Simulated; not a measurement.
# LaSe (rocksalt): equation of state and elastic constants

An exercise on one series of results from a longer session: the logs are not shown, and one member is left open.

Method: DFT PBEsol, scalar-relativistic, plane waves, PAW.

2 further runs of the same task are left out: 1 for a known fault of the program, 1 that didn't finish.

## The system as given

It takes space group Fm-3m (No. 225, cubic). The conventional cell has a = 6.020 Å, b = 6.020 Å, c = 6.020 Å, α = 90.00°, β = 90.00°, γ = 90.00°. La (site symmetry m-3m) has 6 Se at 3.01 Å as nearest neighbours. Se (site symmetry m-3m) is surrounded by 6 La at 3.01 Å.

Structure file:

```xyz
2
Lattice="0.0000 3.0098 3.0098 3.0098 0.0000 3.0098 3.0098 3.0098 0.0000" Properties=species:S:1:pos:R:3 pbc="T T T"
La    3.0098    3.0098    3.0098
Se    0.0000    0.0000    0.0000
```

An earlier run at PBEsol left this cell at 27.264 Å³/atom and 0.00 GPa (10×10×10 mesh).

Volume factors to run: 0.980, 1.020, 0.960, 1.040.

Set-up of the first run:

input.yaml reads:

```yaml
crystal:
  lattice:
    - [0.0, 2.9895614885, 2.9895614885]
    - [2.9895614885, 0.0, 2.9895614885]
    - [2.9895614885, 2.9895614885, 0.0]
  atoms:
    - { symbol: La, position: [0.5, 0.5, 0.5] }
    - { symbol: Se, position: [0.0, 0.0, 0.0] }
basis:
  ecutwfc: 420
  ecutrho_ratio: 4
kpoints:
  mp_grid: { grid: [10, 10, 10] }
hamiltonian:
  xc: pbesol
scf:
  occupations: { method: gaussian, width: 0.05 }
output:
  forces: true
  stress: true
  eigenvalues: true
```

The run is started by

```console
> dft run input.yaml --threads 4 --pin off --max-ram 4096MiB --backend cpu --events-out ev --progress --plain --runs-dir out
```

Steps of the session up to this table: Volume × 0.980; At 1.020 of the relaxed volume; At 0.960 of the relaxed volume; At 1.040 of the relaxed volume.

One table of the session follows, with a row left open; its other results are not shown here.

It belongs to the step «The fit». 

| volume (Å³/atom) | energy (meV/atom) | pressure (GPa) |
| --- | --- | --- |
| 26.174 | 11.35 | 3.46 |
| 26.719 | ? | ? |
| 27.264 | 0.00 | 0.00 |
| 27.810 | 2.53 | -1.46 |
| 28.355 | 9.78 | -2.77 |

**Question.** Estimate the row for volume (Å³/atom) = 26.719.

Worked estimate for «energy (meV/atom)». A straight line through the neighbours (26.174, 11.35) and (27.264, 0.00) gives 11.35 + (0.00 − 11.35) × (26.719 − 26.174) / (27.264 − 26.174) = 5.67; a parabola fitted to 3 rows on both sides gives 2.94.

As computed: energy (meV/atom): 2.73; pressure (GPa): 1.64. In «energy (meV/atom)» the line misses by +2.94 and the parabola by +0.21.

Wall-clock times with 2 atoms in the input, where recorded: PBEsol single point (5 runs), 1.5 to 5.3 s each; PBEsol elastic-constant run, 16 s. They ran on 4 threads of Arm Neoverse N1. Each time covers all that its run computed. The hosts were shared with other jobs. The program was a development build.
